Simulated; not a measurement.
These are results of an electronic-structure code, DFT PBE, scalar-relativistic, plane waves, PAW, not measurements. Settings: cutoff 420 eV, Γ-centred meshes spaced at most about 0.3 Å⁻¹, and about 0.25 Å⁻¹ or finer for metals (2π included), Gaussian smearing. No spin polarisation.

These are static total energies at zero pressure.

Two relaxed structures of MgSi₃N₂:

A.

```
CELL_PARAMETERS angstrom
5.18798 0.00000 0.00000
-2.59399 4.49292 0.00000
0.00000 0.00000 4.35754
ATOMIC_POSITIONS crystal
Mg 0.00000 0.00000 0.68711
Si 0.50000 0.50000 0.39490
Si 0.50000 0.00000 0.39490
Si 0.00000 0.50000 0.39490
N 0.66667 0.33333 0.16091
N 0.33333 0.66667 0.16091
```

B.

```
CELL_PARAMETERS angstrom
0.00000 3.11893 6.06454
2.85032 0.00000 6.06454
2.85032 3.11893 0.00000
ATOMIC_POSITIONS crystal
Mg 0.00000 0.00000 0.00000
Si 0.31445 0.31445 0.68555
Si 0.68555 0.68555 0.31445
Si 0.50000 0.50000 0.50000
N 0.50000 0.00000 0.50000
N 0.00000 0.50000 0.00000
```

Question: Which form is favoured at zero pressure, and by what margin per atom?

Answer: B is lower, by 149 meV/atom. A has space group P6mm (No. 183), 16.9 Å³/atom and no gap on its mesh; B has space group Fmmm (No. 69), 18.0 Å³/atom and no gap. The shortest distance is 1.81 Å (Si–N) in A and 1.63 Å (Si–N) in B. B holds Si–Si units of three or more atoms (shortest 2.25 Å); in A the shortest Si–Si distance is 2.59 Å, near bonding range too. Even the lower one lies +0.18 eV/atom against the reference forms of the elements (uncorrected), so neither is stable at this level. In A, Mg has 6 Si at 2.89 Å; Si has 2 N at 1.81 Å, 4 Si at 2.59 Å and 2 Mg at 2.89 Å; N is surrounded by 3 Si at 1.81 Å. In B, Mg has 2 Si at 2.85 Å and 2 Si at 3.12 Å; Si on a site of symmetry mm2 is surrounded by 2 N at 1.63 Å and 1 Si at 2.25 Å; around N lie 2 Si at 1.63 Å; 1 more site not described. Both come from invented guesses.

Weakly bound directions are ill-defined at this level, which has no dispersion term (P6mm), and this can change margins and order among such cells. Cells relaxed within their symmetry can be saddle points.
